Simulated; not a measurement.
Input for the program (plane-wave DFT, PAW):

```yaml
crystal:
  lattice:
    - [3.648606305, 0.0, 0.0]
    - [-1.8243031525, 3.1597857485, 0.0]
    - [0.0, 0.0, 32.0]
  atoms:
    - { symbol: Zr, position: [0.0, 0.0, 0.5] }
    - { symbol: S, position: [0.3333333333, 0.6666666667, 0.545590472] }
    - { symbol: S, position: [0.6666666667, 0.3333333333, 0.454409528] }
  periodic: [true, true, false]
basis:
  ecutwfc: 420
kpoints:
  mp_grid: { grid: [12, 12, 1] }
  band_path:
    path:
      - [0, 0, 0]
      - [0.5, 0, 0]
      - [0.3333333333333, 0.3333333333333, 0]
      - [0, 0, 0]
    npoints: 8
hamiltonian:
  xc: pbe
  dispersion: d3bj
scf:
  occupations: { method: gaussian, width: 0.02 }
output:
  forces: true
  stress: true
  eigenvalues: true
efield:
  axis: 3
  amplitude: 0.2
```

Launched with
```bash
dft run input.yaml --threads 1 --pin off --max-ram 2560MiB --backend cpu --events-out ev --progress --plain --runs-dir out
```

These are results of an electronic-structure code, DFT PBE+D3(BJ), scalar-relativistic, plane waves, PAW, not measurements.

Abridged output (iterations and final results):

```
SCF iter   1: F=—  HF=-5994.225495 eV  |F-HF|=—  |Δ(HF+E_count)|=         —  Δρ=2.19e-2  dr2=2.85e0  ethr=3.10e-3  p=0.064 e·Å  V_vac-E_F(+/−)=8.33/5.86 eV  ⟨swp⟩=13.3  Hψ=2830  notcnv=0
efield: sawtooth ramp at fractional position 0.7812 (placed from the atoms, in the widest stretch of the axis that holds none; the zero of the levels goes with the place), width 0.4375; the density the first Hamiltonian is built on has a dipole p = 0.064 e·Å; `efield.dipole_correction` is off, so that where the cell repeats along the axis the dipole's images put a field D = 3.12e-2 V/Å through it; the planar-averaged density in the ramp window peaks in size at 1.7e-7 e/Å³
SCF iter   2: F=—  HF=-5993.538825 eV  |F-HF|=—  |Δ(HF+E_count)|=   6.87e-1  Δρ=1.14e-2  dr2=9.15e-1  ethr=3.10e-3  p=0.054 e·Å  V_vac-E_F(+/−)=7.48/4.87 eV  ⟨swp⟩=4.4  Hψ=986  notcnv=0
SCF iter   3: F=—  HF=-5993.444219 eV  |F-HF|=—  |Δ(HF+E_count)|=   9.46e-2  Δρ=6.43e-3  dr2=4.03e-1  ethr=3.10e-3  p=0.078 e·Å  V_vac-E_F(+/−)=6.69/4.46 eV  ⟨swp⟩=3.5  Hψ=688  notcnv=0
SCF iter   4: F=—  HF=-5993.386493 eV  |F-HF|=—  |Δ(HF+E_count)|=   5.77e-2  Δρ=3.46e-3  dr2=8.29e-2  ethr=1.68e-3  p=0.046 e·Å  V_vac-E_F(+/−)=7.14/4.41 eV  ⟨swp⟩=2.4  Hψ=572  notcnv=0
SCF iter   5: F=—  HF=-5993.407045 eV  |F-HF|=—  |Δ(HF+E_count)|=   2.06e-2  Δρ=2.88e-3  dr2=2.53e-1  ethr=3.45e-4  p=0.101 e·Å  V_vac-E_F(+/−)=6.80/4.93 eV  ⟨swp⟩=3.8  Hψ=650  notcnv=0  recentre
SCF iter   6: F=—  HF=-5993.380528 eV  |F-HF|=—  |Δ(HF+E_count)|=   2.65e-2  Δρ=5.99e-4  dr2=2.77e-3  ethr=3.45e-4  p=0.057 e·Å  V_vac-E_F(+/−)=7.08/4.51 eV  ⟨swp⟩=3.4  Hψ=552  notcnv=0
SCF iter   7: F=—  HF=-5993.380820 eV  |F-HF|=—  |Δ(HF+E_count)|=   2.92e-4  Δρ=1.85e-4  dr2=3.18e-4  ethr=1.16e-5  p=0.061 e·Å  V_vac-E_F(+/−)=7.02/4.51 eV  ⟨swp⟩=2.8  Hψ=670  notcnv=0
SCF iter   8: F=—  HF=-5993.380777 eV  |F-HF|=—  |Δ(HF+E_count)|=   4.33e-5  Δρ=6.30e-5  dr2=1.64e-5  ethr=1.33e-6  p=0.060 e·Å  V_vac-E_F(+/−)=7.04/4.53 eV  ⟨swp⟩=3.1  Hψ=563  notcnv=0
SCF iter   9: F=—  HF=-5993.380908 eV  |F-HF|=—  |Δ(HF+E_count)|=   1.31e-4  Δρ=1.36e-5  dr2=3.40e-7  ethr=6.84e-8  p=0.060 e·Å  V_vac-E_F(+/−)=7.04/4.53 eV  ⟨swp⟩=3.1  Hψ=620  notcnv=0
SCF iter  10: F=-5993.380908 eV  HF=-5993.380908 eV  |F-HF|=2.08e-8  |Δ(HF+E_count)|=   2.05e-7  Δρ=2.28e-6  dr2=3.16e-8  ethr=4.17e-10  p=0.060 e·Å  V_vac-E_F(+/−)=7.04/4.53 eV  ⟨swp⟩=10.8  Hψ=2024  notcnv=0
SCF 1 converged in 10 iterations: F = -5993.380908 eV  dr2 = 3.16e-8
efield: sawtooth ramp at fractional position 0.7812 (kept from the solve that this one continues, or follows in the run), width 0.4375; the density the first Hamiltonian is built on has a dipole p = 0.060 e·Å; `efield.dipole_correction` is off, so that where the cell repeats along the axis the dipole's images put a field D = 2.96e-2 V/Å through it; the planar-averaged density in the ramp window peaks in size at 2.2e-7 e/Å³
SCF converged after 10 iterations
Free energy (F): -5993.380908 eV
Harris-Foulkes:  -5993.380908 eV  (|F-HF|=2.08e-8)
Internal energy: -5993.380908 eV  (E = F + TS)
E sigma→0 (E₀):  -5993.380908 eV
Fermi energy:    -5.853784 eV
Dipole field:    D = 0.029599 V/Å  (p = 0.060346 e·Å, saw-weighted)
Work function:   not extracted (applied field tilts the vacuum); planar V_es + V_field profile in the machine report
Levels:          The Fermi level and band energies are counted from a zero that moves with the ramp; work functions are not
--- Per-component energies (eV) ---
  E_band       = -485.195920
  E_kinetic    = 546.643426
  E_local      = -31070.816972  (includes V_loc(G=0)·N_el)
  E_nonlocal   = 134.565468
  E_hartree    = 15180.227456
  E_xc         = -356.786966
  E_vxc        = -366.821150  (∫ρ·V_xc dr)
  E_paw        = -4153.829506  (= ΣΔE_a)
  E_vpaw       = -89.197644  (= ΣTr[D̂ρ^β])
  E_aug_tail   = 0.000027  (compensation charges beyond the density's cutoff)
  E_efield     = -0.012069  (sawtooth field / dipole correction)
  E_vefield    = -0.012069  (∫n·V_field dr)
  E_ewald      = 13727.364747
  E_disp       = -0.736518  (pairwise vdW)
  E_smearing   =  0.000000  (= −TS)
--- Forces (eV/Å), atoms counted from 1 ---
  atom   1  Zr     0.00000000     0.00000000     0.08119530
  atom   2  S      0.00000000     0.00000000    -0.04283551
  atom   3  S      0.00000000     0.00000000    -0.03837072
--- 2D stress c σ (N/m, compression-positive) ---
       -0.012203       0.000000       0.000000
        0.000000      -0.012203       0.000000
        0.000000       0.000000       0.000000
  P = ½ c Tr σ = -0.0122 N/m
--- Band table (eV; the first three rows and the last of 19) ---
  k-point 0: bands = ["-55.2594", "-33.3264", "-33.1694", "-33.1694", "-18.8508", "-17.6954", "-10.1792", "-9.0211", "-9.0211", "-7.2903", "-6.4061", "-6.4061", "-4.7237", "-4.7237", "-3.8337", "-1.1819"]
  k-point 1: bands = ["-55.2580", "-33.3223", "-33.1884", "-33.1735", "-18.7785", "-17.7058", "-10.0889", "-9.1797", "-8.9781", "-7.1183", "-6.8782", "-6.6113", "-4.6553", "-4.4731", "-3.7329", "-1.5453"]
  k-point 2: bands = ["-55.2543", "-33.3112", "-33.2396", "-33.1845", "-18.5779", "-17.7323", "-9.8467", "-9.4466", "-8.8735", "-7.8138", "-6.9794", "-6.8663", "-4.7240", "-3.9860", "-3.4692", "-1.9210"]
  k-point 18: bands = ["-55.2365", "-33.3584", "-33.3583", "-33.2572", "-17.6877", "-17.6517", "-9.6771", "-9.6436", "-9.5176", "-8.2737", "-8.2229", "-7.9904", "-3.9653", "-3.2397", "-3.2343", "-1.0725"]
```

The run converged.

The run took 24 s on 1 thread of Intel(R) Xeon(R) Processor @ 2.70GHz, on a shared host, peak memory 0.5 GiB.